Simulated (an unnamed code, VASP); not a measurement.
## CuO in VASP and in the unnamed code

File INCAR:

```
PREC = Accurate ; ENCUT = 520
EDIFF = 1E-6 ; ISMEAR = -1
SIGMA = 0.05 ; LREAL = False
LASPH = True ; NELM = 100
ALGO = Normal ; ISIF = 2
LWAVE = False ; LCHARG = False
GGA = PE ; NBANDS = 16
```

File KPOINTS:

```
regular mesh
0
Gamma
  9 9 9
```

POSCAR

```
CuO
1.0
    2.5525506100      0.0000000000      0.0000000000
    0.0000000000      2.5525506100      0.0000000000
    0.0000000000      0.0000000000      2.5014995978
Cu O
1 1
Direct
    0.0000000000      0.0000000000      0.0000000000
    0.5000000000      0.5000000000      0.5000000000
```

File input.yaml:

```yaml
crystal:
  lattice:
    - [2.55255061, 0.0, 0.0]
    - [0.0, 2.55255061, 0.0]
    - [0.0, 0.0, 2.5014995978]
  atoms:
    - { symbol: Cu, position: [0.0, 0.0, 0.0] }
    - { symbol: O, position: [0.5, 0.5, 0.5] }
hamiltonian:
  xc: pbe
  pseudopotentials: { kind: paw }
kpoints:
  mp_grid: { grid: [9, 9, 9] }
  band_path:
    path:
      - [[0.0, 0.0, 0.0], [0.0, 0.5, 0.0], [0.5, 0.5, 0.0], [0.0, 0.0, 0.0], [0.0, 0.0, 0.5], [0.0, 0.5, 0.5], [0.5, 0.5, 0.5], [0.0, 0.0, 0.5]]
      - [[0.0, 0.5, 0.0], [0.0, 0.5, 0.5]]
      - [[0.5, 0.5, 0.0], [0.5, 0.5, 0.5]]
    npoints: 14
scf:
  occupations: { method: fermi_dirac, width: 0.05 }
  n_extra_bands: 6
output:
  forces: true
  stress: true
  eigenvalues: true
  fatbands: false
  write_density: true
  write_potential: true
  elf: true
  volumetric_format: npy
```

Measurements of this composition are mostly on another form, of space group No. 15.

Alike in both runs: functional PBE; k mesh 9 × 9 × 9; occupations fermi-dirac, width 0.05 eV; no spin polarisation.

```csv
,VASP,unnamed code
version,VASP 6.6.1,unnamed code
potentials or method,"VASP PAW PBE potentials, release 64 (Cu, O)",unnamed-code PAW
plane-wave cutoff (eV),520,420
valence electrons in the cell,17,25
task,single point,band structure
```

```tsv
	VASP	unnamed code	unnamed code less VASP
gap on the k mesh at the Fermi level (eV)	none	none	-
pressure (GPa)	26.9	26.6	-0.31
largest component of the traceless stress (GPa)	4.56	4.58	+0.023
```

A gap of «none» marks a metal or a gap that the smearing closes. The two sets of potentials don't hold the same shells in valence.

Caveats: an odd number of electrons without spin polarisation forces a metal; a magnetic or distorted state may lie lower; the run has no spin polarisation; semilocal functionals often make such compounds metallic where correlation or magnetic order opens a gap, which also shifts bond lengths; so large a pressure means that the cell lies far from this level's equilibrium, or that cutoff or potentials fall short (VASP); the pressure holds a Pulay correction of +0.9 GPa for the finite cutoff (unnamed code).

Cost of the runs:

|  | VASP | unnamed code |
| --- | --- | --- |
| wall time | not given | 1.6 s |
| run on | 1 core | 2 threads |
| processor | Intel Xeon 6975P-C (Granite Rapids) | Arm Neoverse V1 |
| launch command | `mpirun -np 1 vasp_std > vasp.out` | `dft run input.yaml --threads 2 --pin off --max-ram 5632MiB --backend cpu --events-out ev --progress --plain --runs-dir out` |

Each time is that of a single run on a shared host, so it is rough. A run may also have computed things that aren't shown. The unnamed code was a development build. These times show the scale of the cost.
